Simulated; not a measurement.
Molecular dynamics on a 2×2×2 supercell (16 atoms) of MgTe (rocksalt), relaxed with r2SCAN. Forces come from r2SCAN in a plane-wave code: a Langevin thermostat at fixed volume, 300 K, steps of 1 fs. Spin polarisation is off, nuclei are classical, and the run is far too short for thermal averages. The structure comes from a prototype and may be hypothetical.

```yaml
crystal:
  lattice:
    - [0.0, 5.9508085512, 5.9508085512]
    - [5.9508085512, 0.0, 5.9508085512]
    - [5.9508085512, 5.9508085512, 0.0]
  atoms:
    - { symbol: Mg, position: [0.0, 0.0, 0.0] }
    - { symbol: Te, position: [0.25, 0.25, 0.25] }
    - { symbol: Mg, position: [0.0, 0.0, 0.5] }
    - { symbol: Te, position: [0.25, 0.25, 0.75] }
    - { symbol: Mg, position: [0.0, 0.5, 0.0] }
    - { symbol: Te, position: [0.25, 0.75, 0.25] }
    - { symbol: Mg, position: [0.0, 0.5, 0.5] }
    - { symbol: Te, position: [0.25, 0.75, 0.75] }
    - { symbol: Mg, position: [0.5, 0.0, 0.0] }
    - { symbol: Te, position: [0.75, 0.25, 0.25] }
    - { symbol: Mg, position: [0.5, 0.0, 0.5] }
    - { symbol: Te, position: [0.75, 0.25, 0.75] }
    - { symbol: Mg, position: [0.5, 0.5, 0.0] }
    - { symbol: Te, position: [0.75, 0.75, 0.25] }
    - { symbol: Mg, position: [0.5, 0.5, 0.5] }
    - { symbol: Te, position: [0.75, 0.75, 0.75] }
kpoints:
  mp_grid: { grid: [2, 2, 2] }
hamiltonian:
  xc: r2scan
scf:
  occupations: { method: fermi_dirac, width: 0.026 }
md:
  ensemble: nvt_langevin
  temperature: 300
  timestep: 1.0
  n_steps: 40
  initial_velocities: maxwell_boltzmann
  seed: 7232
```

Run as `dft run input.yaml --threads 4 --pin off --max-ram 3686MiB --backend cpu --events-out ev --progress --plain --runs-dir out`. It ended after 7.6 min on 4 threads of Arm Neoverse V1, on a shared host, load about 1.2 per core; peak host memory 2.8 GiB.

```csv
step,t (fs),T (K),free energy F from step 0 (meV/atom),kinetic energy (meV/atom),largest force (eV/Å)
0,0,281,0.0,36.4,0.00
1,1,283,0.0,36.6,0.03
2,2,275,0.1,35.5,0.06
3,3,276,0.3,35.7,0.09
4,4,283,0.5,36.6,0.12
5,5,283,0.8,36.5,0.15
6,6,261,1.1,33.7,0.17
7,7,261,1.4,33.7,0.20
8,8,263,1.8,34.1,0.22
9,9,230,2.3,29.8,0.24
10,10,236,2.7,30.5,0.27
11,11,239,3.2,31.0,0.29
12,12,256,3.7,33.0,0.31
13,13,250,4.3,32.3,0.34
14,14,242,4.8,31.2,0.36
15,15,254,5.4,32.8,0.38
16,16,260,6.0,33.6,0.40
17,17,267,6.6,34.5,0.42
18,18,258,7.2,33.3,0.44
19,19,259,7.8,33.4,0.45
20,20,258,8.5,33.3,0.47
21,21,254,9.2,32.8,0.49
22,22,256,9.9,33.2,0.51
23,23,265,10.6,34.3,0.53
24,24,279,11.3,36.0,0.55
25,25,277,12.1,35.8,0.57
26,26,270,12.8,34.9,0.58
27,27,290,13.5,37.5,0.60
28,28,302,14.3,39.1,0.61
29,29,307,15.1,39.7,0.63
30,30,322,15.9,41.6,0.64
31,31,329,16.7,42.6,0.66
```

The temperature starts at 281 K, is lowest at step 9 (230 K, 9 fs) and ends at 329 K. By the last step the atoms have moved 0.12 Å in the root mean square, the drift of the whole cell taken out, 0.21 Å at most. The job's limit cut the run after 31 of 40 steps.

Positions (Å) and forces (eV/Å) at step 31:
```
Mg  -0.030   0.171   0.123    -0.046  -0.128  -0.314
Te   2.968   2.992   3.014    -0.196  -0.293  -0.136
Mg   3.062   2.929  -0.078    -0.473   0.148   0.141
Te   5.963   5.872   2.987     0.020   0.112  -0.126
Mg   3.035  -0.099   2.926     0.025   0.265   0.071
Te   5.943   2.989   5.936     0.056   0.203   0.327
Mg   5.848   2.870   3.099     0.154   0.071  -0.044
Te   8.857   5.956   5.936     0.148  -0.206   0.018
Mg  -0.046   2.933   3.117     0.098   0.087  -0.493
Te   2.967   5.990   5.905    -0.027  -0.071   0.126
Mg   3.006   5.851   2.976    -0.112   0.160  -0.107
Te   5.940   8.928   5.941    -0.268   0.230   0.262
Mg   2.777   2.881   5.968     0.630   0.155  -0.105
Te   5.986   5.953   8.962    -0.073  -0.103  -0.022
Mg   5.889   6.057   5.865     0.084  -0.362   0.335
Te   8.941   8.966   8.868    -0.021  -0.265   0.067
```
